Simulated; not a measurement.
An input:

```yaml
crystal:
  lattice:
    - [3.5659525243, 0.0, 0.0]
    - [-1.7829762621, 3.0882054748, 0.0]
    - [0.0, 0.0, 11.6348105917]
  atoms:
    - { symbol: Yb, position: [1.0, 1.0, 0.0] }
    - { symbol: Yb, position: [1.0, 1.0, 0.5] }
    - { symbol: Yb, position: [0.3333333333, 0.6666666667, 0.25] }
    - { symbol: Yb, position: [0.6666666667, 0.3333333333, 0.75] }
hamiltonian:
  xc: lda
  pseudopotentials:
    kind: paw
    paw:
      Yb: "pseudopotentials/Yb.paw"
basis:
  ecutwfc: 420
  fft_grid_basis: typed
kpoints:
  mp_grid: { grid: [12, 12, 3], shift: [0, 0, 0] }
magnetization:
  spin_polarized: false
scf:
  occupations: { method: fermi_dirac, width: 0.1 }
  lower_state_search: "off"
output:
  stress: true
  write_density: true
  write_potential: true
  elf: true
  volumetric_format: npy
```

and its output:

```
Warning: the record states the generating functional pbe (its physics header spells it `PBE`), which answers neither for hamiltonian.xc's functional nor for the lda family's — results may be inconsistent (PPs are generated against a specific XC)
Engine: dft, aarch64-unknown-linux-gnu
Pseudopotentials: kind: paw
Pseudopotential: Yb, paw, valence charge 24, recommended cutoff 420 eV (normal) 
Functional definition: SPW92
  exchange = slater_x
  correlation = pw_c
Crystal: 4 atoms, lattice volume = 128.127 Å³
Basis set: ecut = 420 eV, 2445 PW (Γ)
Bands: 58, of which v1, the nominal top of the filled ones, is band 48 counted from 1 (47 counted from 0)
Symmetry: 24 space group operations
Space group: P63/mmc (ITA 194), of the structure as read, at distance tolerance 5.0e-5 Å
k-points: 38 of 432
Non-local potential: Yb, projectors of the file, l = 0: 3, l = 1: 2, l = 2: 2, l = 3: 3
PAW form: soft (Blöchl's): semilocal exchange-correlation on the pseudo side does not see the compensation charge
PAW frozen core: Yb, regenerated for the run's functional, and the local potential with it (the file was generated under x = pbe(κ = 0.804, μ = 0.2195149727645171), c = pbe(β = 0.06672455060314922))
PAW one-centre angular grid: Yb, 590 points (default); XC on 64 Gauss nodes
Initial density: superposition of atomic densities (neutral atoms: chi_scale 0, normalization atom), corrected by the library's trained network
Initial wavefunctions: pseudopotential atomic-orbital guess
Functional: x = slater, c = lda
SCF iter   1: F=—  HF=-54242.856931 eV  |F-HF|=—  |Δ(HF+E_count)|=         —  Δρ=1.65e-2  dr2=2.70e-1  ethr=1.77e-3  ⟨swp⟩=6.6  Hψ=8105  notcnv=0
SCF iter   2: F=—  HF=-54242.822654 eV  |F-HF|=—  |Δ(HF+E_count)|=   3.43e-2  Δρ=5.09e-3  dr2=2.86e-2  ethr=2.82e-4  ⟨swp⟩=2.0  Hψ=4274  notcnv=0
SCF iter   3: F=—  HF=-54242.821075 eV  |F-HF|=—  |Δ(HF+E_count)|=   1.58e-3  Δρ=2.02e-3  dr2=6.30e-3  ethr=2.98e-5  ⟨swp⟩=1.2  Hψ=2331  notcnv=0
SCF iter   4: F=—  HF=-54242.819955 eV  |F-HF|=—  |Δ(HF+E_count)|=   1.12e-3  Δρ=4.13e-4  dr2=3.77e-4  ethr=6.57e-6  ⟨swp⟩=2.4  Hψ=3880  notcnv=0
SCF iter   5: F=—  HF=-54242.819997 eV  |F-HF|=—  |Δ(HF+E_count)|=   4.18e-5  Δρ=1.02e-4  dr2=1.56e-5  ethr=3.93e-7  ⟨swp⟩=2.1  Hψ=3903  notcnv=0
SCF iter   6: F=—  HF=-54242.819975 eV  |F-HF|=—  |Δ(HF+E_count)|=   2.15e-5  Δρ=9.01e-5  dr2=1.01e-5  ethr=1.62e-8  ⟨swp⟩=3.2  Hψ=5310  notcnv=0
SCF iter   7: F=—  HF=-54242.819974 eV  |F-HF|=—  |Δ(HF+E_count)|=   1.46e-6  Δρ=3.05e-5  dr2=1.46e-6  ethr=1.05e-8  ⟨swp⟩=2.1  Hψ=3997  notcnv=0
SCF iter   8: F=—  HF=-54242.819973 eV  |F-HF|=—  |Δ(HF+E_count)|=   3.32e-7  Δρ=9.43e-6  dr2=9.60e-8  ethr=1.04e-10  ⟨swp⟩=11.6  Hψ=22410  notcnv=0
SCF iter   9: F=-54242.819973 eV  HF=-54242.819973 eV  |F-HF|=1.50e-8  |Δ(HF+E_count)|=   5.81e-8  Δρ=2.37e-6  dr2=8.25e-9  ethr=1.00e-10  ⟨swp⟩=11.1  Hψ=20146  notcnv=0
SCF 1 converged in 9 iterations: F = -54242.819973 eV  dr2 = 8.25e-9
SCF converged after 9 iterations
Free energy (F): -54242.819973 eV
Harris-Foulkes:  -54242.819973 eV  (|F-HF|=1.50e-8)
Internal energy: -54242.490534 eV  (E = F + TS)
E sigma→0 (E₀):  -54242.655253 eV
Entropy (-TS):   -0.329440 eV (-82.360 meV/atom)
Fermi energy:    11.830365 eV
--- Per-component energies (eV) ---
  E_band       = 103.107061
  E_kinetic    = 1427.323501
  E_local      = -24201.967635  (includes V_loc(G=0)·N_el)
  E_nonlocal   = 2226.488334
  E_hartree    = 10506.016359
  E_xc         = -649.161381
  E_vxc        = -813.879335  (∫ρ·V_xc dr)
  E_paw        = -28473.900729  (= ΣΔE_a)
  E_vpaw       = 453.106844  (= ΣTr[D̂ρ^β])
  E_aug_tail   = 0.000009  (compensation charges beyond the density's cutoff)
  E_ewald      = -15086.024052
  E_core_change = 8.735061  (= ΣΔE_core)
  E_smearing   = -0.329440  (= −TS)
  E_closure    = -0.000000  (closes the sum)
  Σ components = -54242.819973   (vs F -54242.819973, Δ=0.00e0)
--- Stress (GPa, compression-positive) ---
       -1.655918      -0.000000       0.000000
       -0.000000      -1.655918       0.000000
        0.000000       0.000000      -1.619278
  P = ⅓ Tr σ = -1.6437 GPa (-16.437 kbar)
--- Band table (eV; the first three rows and the last of 38) ---
  k-point 0: bands = ["-39.7792", "-39.7656", "-39.7641", "-39.7504", "-12.3962", "-12.1511", "-12.1505", "-11.9588", "-11.9588", "-11.9264", "-11.9264", "-11.9237", "-11.9237", "-11.8911", "-11.8910", "-11.8910", "6.4115", "7.9021", "7.9047", "9.8183", "11.1485", "11.1533", "11.1810", "11.1935", "11.2085", "11.2274", "11.2540", "11.2540", "11.2555", "11.2555", "11.2569", "11.2622", "11.2866", "11.2866", "11.2878", "11.2878", "11.3143", "11.3143", "11.3227", "11.3227", "11.3660", "11.3660", "11.3796", "11.3796", "11.3840", "11.3850", "11.3890", "11.3900", "12.5792", "13.3835", "13.4045", "14.4894", "14.4894", "14.5901", "14.5901", "14.6862", "14.9702", "14.9702"]
  k-point 1: bands = ["-39.7773", "-39.7721", "-39.7576", "-39.7523", "-12.3641", "-12.2751", "-12.0229", "-11.9543", "-11.9543", "-11.9420", "-11.9420", "-11.9268", "-11.9080", "-11.9080", "-11.8955", "-11.8955", "6.5951", "7.1197", "8.7919", "9.5295", "11.1531", "11.1560", "11.1732", "11.1779", "11.2227", "11.2361", "11.2528", "11.2535", "11.2592", "11.2592", "11.2605", "11.2605", "11.2738", "11.2738", "11.2745", "11.2745", "11.3300", "11.3300", "11.3368", "11.3368", "11.3608", "11.3608", "11.3705", "11.3705", "11.3843", "11.3847", "11.3893", "11.3898", "12.6521", "12.9229", "13.9689", "14.4756", "14.5617", "14.5617", "14.6418", "14.6418", "14.8847", "14.8847"]
  k-point 2: bands = ["-39.7775", "-39.7643", "-39.7628", "-39.7496", "-12.3850", "-12.1542", "-12.1537", "-11.9846", "-11.9670", "-11.9462", "-11.9431", "-11.9325", "-11.9298", "-11.9179", "-11.8952", "-11.8950", "6.5745", "8.0491", "8.0517", "9.9853", "11.1498", "11.1545", "11.1830", "11.1958", "11.2079", "11.2255", "11.2531", "11.2534", "11.2563", "11.2586", "11.2604", "11.2640", "11.2878", "11.2890", "11.2915", "11.2919", "11.3098", "11.3119", "11.3228", "11.3245", "11.3613", "11.3650", "11.3728", "11.3734", "11.3753", "11.3783", "11.3786", "11.3824", "12.4920", "13.3047", "13.3821", "14.2477", "14.3871", "14.4935", "14.6340", "14.7087", "14.9779", "15.0976"]
  k-point 37: bands = ["-39.7442", "-39.7442", "-39.7427", "-39.7427", "-12.2760", "-12.2740", "-12.2740", "-12.2313", "-12.2072", "-12.2072", "-12.1585", "-12.1585", "-12.0480", "-12.0180", "-12.0180", "-12.0013", "11.1124", "11.1124", "11.1160", "11.1525", "11.1777", "11.1777", "11.2136", "11.2136", "11.2449", "11.2514", "11.2622", "11.2622", "11.2630", "11.2750", "11.2750", "11.2795", "11.2795", "11.2884", "11.3015", "11.3020", "11.3020", "11.3080", "11.3226", "11.3226", "11.3423", "11.3423", "11.3484", "11.3489", "11.6062", "11.6824", "11.6824", "11.8291", "11.8895", "11.8895", "12.0013", "12.0013", "12.9290", "13.0795", "13.0795", "13.3578", "15.2452", "15.2452"]
```

Time and hardware: the run behind this (4 atoms in its input) took 11 s on 2 threads of Arm Neoverse V2. The host was shared, so the time is rough. The program was a development build.
